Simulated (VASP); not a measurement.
# CaS in VASP: one cell, several levels of theory, part 2 of 3

VASP 6.6.1, plane waves, PAW. The steps go on from the part before.

**4. LDA**

Input file INCAR:

```
ENCUT = 520.000000
SIGMA = 0.010000
EDIFF = 1.00e-07
GGA = CA
PREC = Accurate
IBRION = -1
ISIF = 2
ISMEAR = 0
NBANDS = 15
NELM = 120
NSW = 0
LASPH = .TRUE.
LCHARG = .FALSE.
LWAVE = .FALSE.
LREAL = .FALSE.
```

Input file KPOINTS:

```
KPOINTS created by Atomic Simulation Environment
0
Gamma
8 8 8
0 0 0
```

Input file KPOINTS_OPT:

```
special points
6
Reciprocal
0.0000000000 0.0000000000 0.0000000000 1
0.5000000000 0.0000000000 0.5000000000 1
0.5000000000 0.2500000000 0.7500000000 1
0.3750000000 0.3750000000 0.7500000000 1
0.5000000000 0.5000000000 0.5000000000 1
0.6250000000 0.2500000000 0.6250000000 1
```

Input file POSCAR:

```
Ca S
 1.0000000000000000
     0.0000000000000000    2.8479451032394798    2.8479451032394798
     2.8479451032394798    0.0000000000000000    2.8479451032394798
     2.8479451032394798    2.8479451032394798    0.0000000000000000
 Ca  S
   1   1
Cartesian
  0.0000000000000000 -0.0000000000000000 -0.0000000000000000
  2.8479451032394798  2.8479451032394798  2.8479451032394798
```

The run uses the recommended LDA PAW datasets (16 valence electrons a neutral cell).

The run is started by

```bash
$ mpirun -np 1 vasp_std
```

Standard output, without the iteration lines:

```text
POSCAR found type information on POSCAR CaS
 POSCAR found :  2 types and       2 ions
 LDA part: xc-table for (Slater(with rela. corr.)+CA(PZ))
 , standard interpolation
 POSCAR, INCAR and KPOINTS ok, starting setup
 FFT: planning ... GRIDC
 FFT: planning ... GRID_SOFT
 FFT: planning ... GRID
 WAVECAR not read
 entering main loop
 Start KPOINTS_OPT (optional k-point list driver)
k-point batch [1-6\6]
```

OSZICAR:

```text
N       E                     dE             d eps       ncg     rms          rms(c)
DAV:   1     0.105437840102E+03    0.10544E+03   -0.76481E+03   870   0.100E+03
DAV:   2    -0.694985132214E+01   -0.11239E+03   -0.10667E+03  1066   0.250E+02
DAV:   3    -0.114765372747E+02   -0.45267E+01   -0.44864E+01  1210   0.481E+01
DAV:   4    -0.116964386406E+02   -0.21990E+00   -0.21976E+00  1219   0.899E+00
DAV:   5    -0.116979663520E+02   -0.15277E-02   -0.15276E-02  1202   0.857E-01    0.515E+00
DAV:   6    -0.114271217984E+02    0.27084E+00   -0.38891E-01  1038   0.328E+00    0.333E+00
DAV:   7    -0.113997697775E+02    0.27352E-01   -0.83233E-02  1151   0.190E+00    0.165E+00
DAV:   8    -0.113967316342E+02    0.30381E-02   -0.13277E-02  1045   0.998E-01    0.288E-01
DAV:   9    -0.113964145466E+02    0.31709E-03   -0.90164E-04  1066   0.282E-01    0.884E-02
DAV:  10    -0.113964564827E+02   -0.41936E-04   -0.14390E-04  1288   0.890E-02    0.173E-02
DAV:  11    -0.113964598856E+02   -0.34029E-05   -0.12362E-05  1052   0.302E-02    0.308E-03
DAV:  12    -0.113964598084E+02    0.77228E-07   -0.50033E-07  1231   0.650E-03
   1 F= -.11396460E+02 E0= -.11396460E+02  d E =-.872763E-15
       N       E                     dE             ncg
DAV:   1    -0.672306832675E+02   -0.35316E+04      180
DAV:   2    -0.732417460067E+03   -0.66519E+03      222
DAV:   3    -0.757465765308E+03   -0.25048E+02      229
DAV:   4    -0.758843618188E+03   -0.13779E+01      264
DAV:   5    -0.758850206178E+03   -0.65880E-02      222
DAV:   6    -0.758850336958E+03   -0.13078E-03      284
DAV:   7    -0.758850337737E+03   -0.77872E-06      244
DAV:   8    -0.758850337753E+03   -0.15719E-07      196
```

OUTCAR, selected sections:

```text
k-points           NKPTS =     29   k-points in BZ     NKDIM =     29   number of bands    NBANDS=     15

   NELECT =      16.0000    total number of electrons

   dimension x,y,z NGX =    30 NGY =   30 NGZ =   30
   dimension x,y,z NGXF=    60 NGYF=   60 NGZF=   60

  energy-cutoff  :      520.00
  volume of cell :       46.20
      direct lattice vectors                 reciprocal lattice vectors
     0.000000000  2.847945103  2.847945103    -0.175565182  0.175565182  0.175565182
     2.847945103  0.000000000  2.847945103     0.175565182 -0.175565182  0.175565182
     2.847945103  2.847945103  0.000000000     0.175565182  0.175565182 -0.175565182

 k-points in reciprocal lattice and weights: KPOINTS created by Atomic Simulation Env
   0.00000000  0.00000000  0.00000000       0.002
   0.12500000  0.00000000  0.00000000       0.016
   0.25000000  0.00000000  0.00000000       0.016
   0.37500000  0.00000000  0.00000000       0.016
   0.50000000  0.00000000  0.00000000       0.008
   0.12500000  0.12500000  0.00000000       0.012
   0.25000000  0.12500000  0.00000000       0.047
   0.37500000  0.12500000  0.00000000       0.047
[... 21 more k-points ...]

 E-fermi :   2.6048

 k-point     1 :       0.0000    0.0000    0.0000
  band No.  band energies     occupation
      1     -36.1843      2.00000
      2     -17.4623      2.00000
      3     -17.4623      2.00000
      4     -17.4623      2.00000
      5      -8.7354      2.00000
      6       2.5554      2.00000
      7       2.5554      2.00000
      8       2.5554      2.00000
      9       6.4356      0.00000
     10       6.5186      0.00000
     11       6.5186      0.00000
     12       6.5186      0.00000
     13       7.1590      0.00000
     14       7.1590      0.00000
     15      13.1889      0.00000

 k-point     2 :       0.1250    0.0000    0.0000
  band No.  band energies     occupation
      1     -36.1825      2.00000
      2     -17.4892      2.00000
      3     -17.4644      2.00000
      4     -17.4644      2.00000
      5      -8.6243      2.00000
      6       1.8641      2.00000
      7       2.3197      2.00000
      8       2.3197      2.00000
      9       6.5013      0.00000
     10       6.7503      0.00000
     11       6.7503      0.00000
     12       7.2446      0.00000
     13       7.5757      0.00000
     14       7.5757      0.00000
     15      13.3720      0.00000

 k-point     3 :       0.2500    0.0000    0.0000
  band No.  band energies     occupation
      1     -36.1781      2.00000
      2     -17.5528      2.00000
      3     -17.4694      2.00000
      4     -17.4694      2.00000
      5      -8.3419      2.00000
      6       0.6704      2.00000
      7       1.8608      2.00000
      8       1.8608      2.00000
      9       6.6319      0.00000
     10       7.3354      0.00000
     11       7.3354      0.00000
     12       8.6046      0.00000
     13       8.6048      0.00000
     14       8.6048      0.00000
     15      12.7656      0.00000

 k-point     4 :       0.3750    0.0000    0.0000
  band No.  band energies     occupation
      1     -36.1737      2.00000
      2     -17.6146      2.00000
      3     -17.4744      2.00000
      4     -17.4744      2.00000
      5      -8.0340      2.00000
      6      -0.2678      2.00000
      7       1.4943      2.00000
      8       1.4943      2.00000
      9       7.0710      0.00000
     10       8.1101      0.00000
     11       8.1101      0.00000
     12       8.9594      0.00000
     13       9.7794      0.00000
     14       9.7794      0.00000
     15      12.2904      0.00000

 k-point     5 :       0.5000    0.0000    0.0000
  band No.  band energies     occupation
      1     -36.1719      2.00000
      2     -17.6397      2.00000
      3     -17.4764      2.00000
      4     -17.4764      2.00000
      5      -7.8967      2.00000
      6      -0.6221      2.00000
      7       1.3602      2.00000
      8       1.3602      2.00000
      9       7.5750      0.00000
     10       8.4372      0.00000
     11       8.5696      0.00000
     12       8.5696      0.00000
     13      10.5975      0.00000
     14      10.5975      0.00000
     15      11.2465      0.00000

[... the tables of k-points 6 to 29 left out ...]

  Total       -1.1268964     -1.1268964     -1.1268964      0.0000000      0.0000000      0.0000000
  in kB      -39.0813658    -39.0813658    -39.0813658      0.0000000      0.0000000      0.0000000
  external PRESSURE =     -39.0813658 kB  Pullay stress =       0.0000000 kB

 POSITION                                       TOTAL-FORCE (eV/Angst)
 -----------------------------------------------------------------------------------
      0.00000      0.00000      0.00000        -0.000000      0.000000      0.000000
      2.84795      2.84795      2.84795         0.000000     -0.000000     -0.000000
 -----------------------------------------------------------------------------------
    total drift:                               -0.000000      0.000000      0.000000

  FREE ENERGIE OF THE ION-ELECTRON SYSTEM (eV)
  ---------------------------------------------------
  free  energy   TOTEN  =       -11.3964598084 eV

  energy  without entropy=      -11.3964598084  energy(sigma->0) =      -11.39645981
```

The levels at the points of KPOINTS_OPT are read from vasprun.xml.

Levels at the named points, in eV from the top of band v (v: the last filled band by count, c: the next):

| point | v−1 | v | c | c+1 |
| --- | --- | --- | --- | --- |
| Γ | 0.00 | 0.00 | 3.88 | 3.96 |
| X | -0.82 | -0.82 | 2.14 | 5.46 |
| W | -1.82 | -1.60 | 4.64 | 4.64 |
| K | -1.92 | -1.05 | 3.48 | 6.13 |
| L | -1.20 | -1.20 | 5.02 | 5.88 |
| U | -1.92 | -1.05 | 3.48 | 6.13 |

Gap with LDA: 2.14 eV, valence top at Γ, conduction bottom at X. Least direct gap: 2.96 eV. Pressure: -3.91 GPa; the forces vanish within 0.01 eV/Å.

**5. PBEsol**

INCAR: that of step 4 with these lines changed.

```diff
@@ -3,3 +3,3 @@
 EDIFF = 1.00e-07
-GGA = CA
+GGA = PS
 PREC = Accurate
```

KPOINTS is that of step 4.

KPOINTS_OPT is that of step 4.

POSCAR is that of step 4.

Potentials: the recommended PBE PAW datasets, 16 valence electrons in the neutral cell.

The run is started by

```bash
$ mpirun -np 1 vasp_std
```

Standard output, without the iteration lines:

```text
POSCAR found type information on POSCAR CaS
 POSCAR found :  2 types and       2 ions
 -----------------------------------------------------------------------------
|                                                                             |
|                                                                             |
|     You enforced a specific xc type in the INCAR file but a different       |
|     I HOPE YOU KNOW WHAT YOU ARE DOING!                                     |
|                                                                             |
 -----------------------------------------------------------------------------

 LDA part: xc-table for (Slater+PW92), standard interpolation
 POSCAR, INCAR and KPOINTS ok, starting setup
 FFT: planning ... GRIDC
 FFT: planning ... GRID_SOFT
 FFT: planning ... GRID
 WAVECAR not read
 entering main loop
 Start KPOINTS_OPT (optional k-point list driver)
k-point batch [1-6\6]
```

OSZICAR:

```text
N       E                     dE             d eps       ncg     rms          rms(c)
DAV:   1     0.105962112590E+03    0.10596E+03   -0.76449E+03   870   0.100E+03
DAV:   2    -0.641084514907E+01   -0.11237E+03   -0.10662E+03  1073   0.250E+02
DAV:   3    -0.109174635389E+02   -0.45066E+01   -0.44672E+01  1238   0.480E+01
DAV:   4    -0.111389098758E+02   -0.22145E+00   -0.22131E+00  1212   0.899E+00
DAV:   5    -0.111404519060E+02   -0.15420E-02   -0.15420E-02  1223   0.857E-01    0.486E+00
DAV:   6    -0.109211130742E+02    0.21934E+00   -0.32048E-01  1038   0.311E+00    0.309E+00
DAV:   7    -0.109078357788E+02    0.13277E-01   -0.86077E-02  1151   0.192E+00    0.147E+00
DAV:   8    -0.109095375727E+02   -0.17018E-02   -0.13646E-02   975   0.986E-01    0.231E-01
DAV:   9    -0.109092911604E+02    0.24641E-03   -0.84383E-04  1108   0.266E-01    0.721E-02
DAV:  10    -0.109094243957E+02   -0.13324E-03   -0.16613E-04  1147   0.892E-02    0.161E-02
DAV:  11    -0.109094342879E+02   -0.98922E-05   -0.22838E-05  1059   0.457E-02    0.131E-02
DAV:  12    -0.109094341136E+02    0.17425E-06   -0.16471E-06  1149   0.860E-03    0.354E-03
DAV:  13    -0.109094340625E+02    0.51114E-07   -0.22228E-07  1073   0.349E-03
   1 F= -.10909434E+02 E0= -.10909434E+02  d E =-.582355E-16
       N       E                     dE             ncg
DAV:   1    -0.619957113183E+02   -0.35264E+04      180
DAV:   2    -0.728442577966E+03   -0.66645E+03      222
DAV:   3    -0.753569650453E+03   -0.25127E+02      229
DAV:   4    -0.754977927292E+03   -0.14083E+01      264
DAV:   5    -0.754984952019E+03   -0.70247E-02      222
DAV:   6    -0.754985092557E+03   -0.14054E-03      284
DAV:   7    -0.754985093390E+03   -0.83290E-06      251
DAV:   8    -0.754985093408E+03   -0.18542E-07      197
```

OUTCAR, selected sections:

```text
k-points           NKPTS =     29   k-points in BZ     NKDIM =     29   number of bands    NBANDS=     15

   NELECT =      16.0000    total number of electrons

   dimension x,y,z NGX =    30 NGY =   30 NGZ =   30
   dimension x,y,z NGXF=    60 NGYF=   60 NGZF=   60

  energy-cutoff  :      520.00
  volume of cell :       46.20
      direct lattice vectors                 reciprocal lattice vectors
     0.000000000  2.847945103  2.847945103    -0.175565182  0.175565182  0.175565182
     2.847945103  0.000000000  2.847945103     0.175565182 -0.175565182  0.175565182
     2.847945103  2.847945103  0.000000000     0.175565182  0.175565182 -0.175565182

 k-points in reciprocal lattice and weights: KPOINTS created by Atomic Simulation Env
   0.00000000  0.00000000  0.00000000       0.002
   0.12500000  0.00000000  0.00000000       0.016
   0.25000000  0.00000000  0.00000000       0.016
   0.37500000  0.00000000  0.00000000       0.016
   0.50000000  0.00000000  0.00000000       0.008
   0.12500000  0.12500000  0.00000000       0.012
   0.25000000  0.12500000  0.00000000       0.047
   0.37500000  0.12500000  0.00000000       0.047
[... 21 more k-points ...]

 E-fermi :   2.6974

 k-point     1 :       0.0000    0.0000    0.0000
  band No.  band energies     occupation
      1     -36.3512      2.00000
      2     -17.4130      2.00000
      3     -17.4130      2.00000
      4     -17.4130      2.00000
      5      -8.6829      2.00000
      6       2.6453      2.00000
      7       2.6453      2.00000
      8       2.6453      2.00000
      9       6.6114      0.00000
     10       6.7326      0.00000
     11       6.7326      0.00000
     12       6.7326      0.00000
     13       7.3606      0.00000
     14       7.3606      0.00000
     15      13.2814      0.00000

 k-point     2 :       0.1250    0.0000    0.0000
  band No.  band energies     occupation
      1     -36.3495      2.00000
      2     -17.4393      2.00000
      3     -17.4150      2.00000
      4     -17.4150      2.00000
      5      -8.5728      2.00000
      6       1.9626      2.00000
      7       2.4150      2.00000
      8       2.4150      2.00000
      9       6.7009      0.00000
     10       6.9652      0.00000
     11       6.9652      0.00000
     12       7.4211      0.00000
     13       7.7734      0.00000
     14       7.7734      0.00000
     15      13.4833      0.00000

 k-point     3 :       0.2500    0.0000    0.0000
  band No.  band energies     occupation
      1     -36.3453      2.00000
      2     -17.5013      2.00000
      3     -17.4199      2.00000
      4     -17.4199      2.00000
      5      -8.2931      2.00000
      6       0.7758      2.00000
      7       1.9637      2.00000
      8       1.9637      2.00000
      9       6.8160      0.00000
     10       7.5539      0.00000
     11       7.5539      0.00000
     12       8.7800      0.00000
     13       8.7990      0.00000
     14       8.7990      0.00000
     15      12.9298      0.00000

 k-point     4 :       0.3750    0.0000    0.0000
  band No.  band energies     occupation
      1     -36.3411      2.00000
      2     -17.5618      2.00000
      3     -17.4247      2.00000
      4     -17.4247      2.00000
      5      -7.9884      2.00000
      6      -0.1593      2.00000
      7       1.6014      2.00000
      8       1.6014      2.00000
      9       7.2333      0.00000
     10       8.3386      0.00000
     11       8.3386      0.00000
     12       9.1458      0.00000
     13       9.9736      0.00000
     14       9.9736      0.00000
     15      12.4515      0.00000

 k-point     5 :       0.5000    0.0000    0.0000
  band No.  band energies     occupation
      1     -36.3394      2.00000
      2     -17.5863      2.00000
      3     -17.4267      2.00000
      4     -17.4267      2.00000
      5      -7.8527      2.00000
      6      -0.5124      2.00000
      7       1.4686      2.00000
      8       1.4686      2.00000
      9       7.6994      0.00000
     10       8.6600      0.00000
     11       8.8098      0.00000
     12       8.8098      0.00000
     13      10.8012      0.00000
     14      10.8012      0.00000
     15      11.3928      0.00000

[... the tables of k-points 6 to 29 left out ...]

  Total       -0.5017376     -0.5017376     -0.5017376      0.0000000      0.0000000     -0.0000000
  in kB      -17.4005259    -17.4005259    -17.4005259      0.0000000      0.0000000     -0.0000000
  external PRESSURE =     -17.4005259 kB  Pullay stress =       0.0000000 kB

 POSITION                                       TOTAL-FORCE (eV/Angst)
 -----------------------------------------------------------------------------------
      0.00000      0.00000      0.00000         0.000000      0.000000      0.000000
      2.84795      2.84795      2.84795        -0.000000     -0.000000     -0.000000
 -----------------------------------------------------------------------------------
    total drift:                               -0.000000      0.000000      0.000000

  FREE ENERGIE OF THE ION-ELECTRON SYSTEM (eV)
  ---------------------------------------------------
  free  energy   TOTEN  =       -10.9094340625 eV

  energy  without entropy=      -10.9094340625  energy(sigma->0) =      -10.90943406
```

The levels at the points of KPOINTS_OPT are read from vasprun.xml.

Near the gap, in eV above the top of the last filled band v; c is the band after it:

| point | v−1 | v | c | c+1 |
| --- | --- | --- | --- | --- |
| Γ | 0.00 | 0.00 | 3.97 | 4.09 |
| X | -0.82 | -0.82 | 2.23 | 5.58 |
| W | -1.82 | -1.58 | 4.75 | 4.75 |
| K | -1.91 | -1.04 | 3.58 | 6.26 |
| L | -1.18 | -1.18 | 5.05 | 6.01 |
| U | -1.91 | -1.04 | 3.58 | 6.26 |

PBEsol gives an indirect gap of 2.23 eV, from Γ to X; the least direct gap is 3.06 eV. The pressure is -1.74 GPa; the forces vanish within 0.01 eV/Å.

(Part 2 of 3 ends here.)
